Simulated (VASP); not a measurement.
# KF: optical spectrum of independent particles, by functional

KF, Pm-3m (no. 221), 2 atoms in the cell.

| Functional | ε at zero frequency, electronic | Refractive index at 633 nm | Refractive index at 1064 nm | Direct gap on the mesh (eV) | Time (s) |
|---|---|---|---|---|---|
| PBE | 2.19 | 1.49 | 1.48 | 6.31 | 9.1 |
| LDA | 2.26 | 1.51 | 1.51 | 5.97 | 7.8 |
| PBEsol | 2.22 | 1.50 | 1.49 | 6.15 | 9.1 |
| r2SCAN | 2.07 | 1.45 | 1.44 | 7.20 | 54 |
| TB-mBJ | 1.82 | 1.35 | 1.35 | 9.56 | 49 |
| AM05 | 2.20 | 1.49 | 1.49 | 6.32 | 11 |

Limits: this is another structure than the stable one of the compound; the 8×8×8 mesh is coarse for a spectrum: peaks stand apart that a denser mesh merges; the pull between electron and hole is left out; rows 1, 2, 3, 4, 6: the onset follows the functional's gap, which semilocal functionals usually make too small.

## Input of the first row

INCAR:
```
PREC = Accurate ; ENCUT = 460
ISMEAR = 0 ; SIGMA = 0.02
EDIFF = 1E-7 ; LASPH = T
KPAR = 4 ; LWAVE = T
LCHARG = F ; LOPTICS = T
ALGO = Normal ; NBANDS = 24
NEDOS = 2000 ; CSHIFT = 0.1
GGA = PE
```

KPOINTS:
```
k-points
0
Gamma
  8 8 8
```

POSCAR:
```
KF
1.0
    3.2589550000      0.0000000000      0.0000000000
    0.0000000000      3.2589550000      0.0000000000
    0.0000000000      0.0000000000      3.2589550000
K F
1 1
Direct
    0.0000000000      0.0000000000      0.0000000000
    0.5000000000      0.5000000000      0.5000000000
```

Commands:
```
cat potpaw_PBE.64/K_sv/POTCAR potpaw_PBE.64/F/POTCAR > POTCAR
mpirun -np 4 vasp_std > vasp.out
```

Changes of the last row against the first:
```
- GGA = PE
+ GGA = AM
```

VASP 6.6.1 took 9.1 s on 4 cores (AMD EPYC 9R45 (Zen 5)), a shared host.
